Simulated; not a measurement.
# CoSn3: which magnetic state is lowest?

These are results of DFT PBE, scalar-relativistic, plane waves, PAW, not measurements.

```xyz
4
Lattice="0.0000 3.5492 3.5492 3.5492 0.0000 3.5492 3.5492 3.5492 0.0000" Properties=species:S:1:pos:R:3 pbc="T T T"
Sn    1.7746    1.7746    1.7746
Sn    5.3238    5.3238    5.3238
Sn    3.5492    3.5492    3.5492
Co    0.0000    0.0000    0.0000
```

The plane-wave cutoff is 420 eV, the Γ-centred k-mesh is 10×10×10 and the occupation rule is Gaussian smearing, 0.1 eV. The list of starting moments (μB, in atom order) is 0 0 0 2 and the check for lower electronic states after the SCF is off.

All runs keep this geometry, which stands near equilibrium for the lowest state (largest force there 0.004 eV/Å, pressure 0.1 GPa) and needn't be a stable compound; relaxing each order can shift differences of a few meV. A propagation vector, in units of the reciprocal vectors, doubles the cell, which takes an equally dense mesh. The large starts are 0 0 0 3.5 μB. The small starts are 0 0 0 0.5 μB. Site moments are spin moments in atom-centred spheres that scale with the neighbour distance. The states are those that the runs reached from these starts; a lower one can exist.

Starts tried: no spin; ferromagnetic; large parallel starting moments; antiferromagnetic, doubled cell, propagation vector (0, 0, 1/2); antiferromagnetic, doubled cell, propagation vector (0, 1/2, 1/2); small parallel starting moments. Which state comes out lowest, and what are the moments?

The lowest state is antiferromagnetic, reached from the start “antiferromagnetic, doubled cell, propagation vector (0, 0, 1/2)”, with site moments (μB) Co +1.33, Co -1.33. The next state lies only 0.40 meV/atom higher, which mesh, smearing and relaxation can turn, so the order isn't settled.

| start | ends | energy above lowest (meV/atom) | site moments (μB) | gap on mesh (eV) | P (GPa) |
| --- | --- | --- | --- | --- | --- |
| no spin | non-magnetic | 14.1 | none over 0.05 | metal | -1.1 |
| ferromagnetic | ferromagnetic | 0.40 | Co +1.23 | metal | 0.0 |
| large parallel starting moments | ferromagnetic | 0.40 | Co +1.23 | metal | 0.0 |
| antiferromagnetic, doubled cell, propagation vector (0, 0, 1/2) | antiferromagnetic | 0.00 | Co +1.33, Co -1.33 | metal | 0.1 |
| antiferromagnetic, doubled cell, propagation vector (0, 1/2, 1/2) | antiferromagnetic | 3.37 | Co +1.31, Co -1.31 | metal | 0.2 |
| small parallel starting moments | ferromagnetic | 0.40 | Co +1.23 | metal | 0.0 |

Cost: 6 timed runs behind this (PBE single point; inputs of 4 to 8 atoms) took 24 s to 5.8 min of wall time each (median 2 min), on one thread of AMD EPYC (Zen 3). Launch command: `dft run input.yaml --threads 1 --pin off --max-ram 2560MiB --backend cpu --events-out ev --progress --plain --runs-dir out`. The hosts were shared, and the program was a development build.
